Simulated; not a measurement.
## GdSi (CrB-type structure)

The computed numbers are results of PBE+U (U_eff = 6 eV on Gd 4f), scalar-relativistic (collinear spin) in a plane-wave PAW code at 420 eV, 8×8×8 k-mesh, Gaussian smearing of 0.05 eV; PAW files: the program's generated set soft_2.

```cif
data_structure
_symmetry_space_group_name_H-M 'P 1'
_symmetry_Int_Tables_number 1
_cell_length_a 5.7871
_cell_length_b 5.7871
_cell_length_c 3.8831
_cell_angle_alpha 90.000
_cell_angle_beta 90.000
_cell_angle_gamma 136.452
_cell_volume 89.60
loop_
_atom_site_label
_atom_site_type_symbol
_atom_site_fract_x
_atom_site_fract_y
_atom_site_fract_z
_atom_site_occupancy
Gd1 Gd 0.85755 0.14245 0.25000 1
Gd2 Gd 0.14245 0.85755 0.75000 1
Si1 Si 0.57264 0.42736 0.25000 1
Si2 Si 0.42736 0.57264 0.75000 1
```

This is a trial structure; measured cells of the compound in the Crystallography Open Database are in space group Pnma.

Magnetic state: ferromagnetic, site spin moments Gd 7.17 μB.

Path: Γ–Y–C0 | Σ0–Γ–Z–A0 | E0–T–Y | Γ–S–R–Z–T, with Γ = (0.000, 0.000, 0.000), Y = (-0.500, 0.500, 0.000), C0 = (-0.290, 0.710, 0.000), Σ0 = (0.290, 0.290, 0.000), Z = (0.000, 0.000, 0.500), A0 = (0.290, 0.290, 0.500), E0 = (-0.290, 0.710, 0.500), T = (-0.500, 0.500, 0.500), S = (0.000, 0.500, 0.000), R = (0.000, 0.500, 0.500) in reciprocal vectors of the calculation's cell.

Task: Is it a metal or an insulator, and if it has a gap, where are the band edges on this path?

Result: A metal: bands cross the Fermi level.

Bands as a text map, energy in eV from the Fermi level (dashes), each leg drawn with the same width, + spin up, o spin down, # both:
```
  4.86 |+ ++ooo#o  oo  +++++#    +  ++ #       oo++++ o oo+o+ +     +   
  4.57 | + ##oo#o##   +oo    #+++##+##++++   #+oo  o# ooo #o+##+++++    
  4.29 |oooo ++o+ o####  ooo#o#oo     + o ++oo#++ooo+o o #o#o  oooo# +++
  4.00 |oooo###   +++   +ooooo#oo  o     o  oo###oo+ +ooo#o    ooooo#o  
  3.71 |ooo########oooo##ooooo   #oo##o#ooooooo##ooo#o#o#oo#ooo     oooo
  3.43 |oooo#########ooo#oo#o##o#o#oooooooooo#o##oo#o#o#oo######oooooooo
  3.14 |####ooooooooo#+oo#####o#oo     o ooo#o#oo##ooo####o#oooo###   oo
  2.86 |###++++    oooo o####o+#o  +    #    #o++### oooo####o  ####    
  2.57 | #o  oooooooo  o++ + +# +o o        o  oo +o+ ### ++ +o#   +#   
  2.29 |#oo#oooooo ++##o+o##+ +  +# ##   o  +oo#o#o+o#   ##   +      o  
  2.00 |+++o####o#+   ## #+o##           +oo+ o##++o #++++          +#oo
  1.71 |  +++o++#+###oo#o   oo        o   ##o## o  o#                 ##
  1.43 |+++##+#+++   + +  +  +        +  o +oo+o++ +o#ooo            +  
  1.14 |ooo++++ +o+##o+o##o++          o  + ++ ++o# # +##             ++
  0.86 | ++    #  #oo#o +  o           +o+ +o++    #+#o  o              
  0.57 |#o       #    +++##o           oo   ++o  ##o+ ooo oo            
  0.29 |        #o+++++oo  +oo     oooo +ooo+ +    +o++++o  oo        oo
  0.00 |+-o-----o-+----+++++o-o---o-----+--o-----++++-++++-o---------o--
 -0.29 | ++o     +          +    o     + +++oo            #   oo    o ++
 -0.57 |   +ooooo          o+# oo  ++++    + #ooo        + ++   oooo +  
 -0.86 |  oo###++            o#   +         +  ##         ++ +      +   
 -1.14 |oo     + o    ooooo+ +  ++          o+   oooo         +++ ++    
 -1.43 |  +  ++  +   o #o    +o+       ooooo+ +++  oooo   oo     +    oo
 -1.71 |##o++    oooo++ +##  o+    oooo++++#oo   ##++++#oo+         oo++
 -2.00 |  ######o+### o+#o  o #oooo +++     +##o# o##o  ++ +oooooooo++  
 -2.29 |###++++##o+++oo# +##o##+++++         ++++#+  #o oo o++++++++    
 -2.57 |o +    + +####+  oo++++             o    oo  +### o             
 -2.86 |++      o         ++   oo#o         +    +      +###ooooooo     
        Γ    Y     CΣ     Γ    Z    AE    T     YΓ     S    R    Z     T
```

It ran for 120 s on 2 threads of Arm Neoverse V2, on a shared host, peak memory 1.9 GiB.

Spin–orbit coupling, which matters for such heavy elements, is left out. The run wasn't fully tested for a lower electronic state. Site moments are of spin, integrated over atomic spheres.
